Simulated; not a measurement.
Two states of FeAs

```
Fe As
1.0
     3.68026    0.00000    5.03078
     0.00000    3.68026    0.00000
     3.68026    0.00000   -5.03078
Fe As
4 4
Direct
  0.37500 0.25000 0.37500
  0.87500 0.25000 0.87500
  0.12500 0.75000 0.12500
  0.62500 0.75000 0.62500
  0.25115 0.25000 0.99885
  0.75115 0.25000 0.49885
  0.24885 0.75000 0.50115
  0.74885 0.75000 0.00115
```

Method: PBE; PAW, plane waves to 420 eV, 3×5×3 Γ-centred mesh, fermi-dirac occupations (width 0.0159 eV), atoms fixed.

State A: Fe1 along (0.89, 0.00, 0.46), Fe2 along (-0.89, 0.00, -0.46), Fe3 along (0.89, 0.00, 0.46), Fe4 along (-0.89, 0.00, -0.46) (spinors with spin-orbit coupling). State B: Fe1 along (0.88, 0.00, -0.48), Fe2 along (0.88, 0.00, -0.48), Fe3 along (0.88, 0.00, -0.48), Fe4 along (0.88, 0.00, -0.48) (spinors with spin-orbit coupling).

Q: Which state is lower, and how do they differ?

A: State B is lower by 16.5 meV an atom at zero smearing.

```csv
state,free energy (meV/atom),largest moment in a small sphere (μB),net moment (μB/cell),gap on mesh (eV),pressure (GPa),largest force (eV/Å)
A,16.2,0.99,0.00,metal,13.3,1.89
B,0.0,0.88,3.52,metal,12.5,1.76
```

Origin: a known structure type with other elements, at an estimated volume, so it need not be a known compound. Caveats: the k mesh is coarse if the cell is a metal; atoms or cell far from equilibrium; the SCF threshold is loose for a stress.

Of two timed runs behind this (inputs of 8 atoms), the shorter took 1.8 min of wall time and the longer 3.7 min, on 4 threads (processor not recorded). The program was a development build.
